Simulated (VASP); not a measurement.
A run of VASP 6.6.1 is set up as follows.

The input INCAR:

```
  PREC = Accurate
  ENCUT = 520
  EDIFF = 1E-6
  ISMEAR = -1
  SIGMA = 0.08
  LREAL = F
  LASPH = T
  NELM = 100
  ALGO = Fast
  ISIF = 2
  LWAVE = F
  LCHARG = T
  GGA = PE
  LELF = T
  LVHAR = T
  NBANDS = 18
```

Contents of KPOINTS:

```
regular mesh
0
Gamma
  15 15 15
```

The input POSCAR:

```
Lu
1.0
   -1.9499656895      1.9499656895      1.9499656895
    1.9499656895     -1.9499656895      1.9499656895
    1.9499656895      1.9499656895     -1.9499656895
Lu
1
Direct
    0.0000000000      0.0000000000      0.0000000000
```

Potentials or basis: VASP PAW PBE potentials, release 64 (Lu).

Run with:

```sh
$ cat potpaw_PBE.64/Lu/POTCAR > POTCAR
$ mpirun -np 1 vasp_std > vasp.out
```

Task: Estimate the band gap on the k mesh.

Result: None (metal or under the smearing width).

Task: What does it give for the pressure?

Result: 0.1 GPa.

The run has no spin-orbit coupling, so splittings on Lu are missing.

The PBE single point behind this took 66 s (wall time) on one MPI rank of Intel Xeon Platinum 8559C (Emerald Rapids). The host was shared with other jobs.
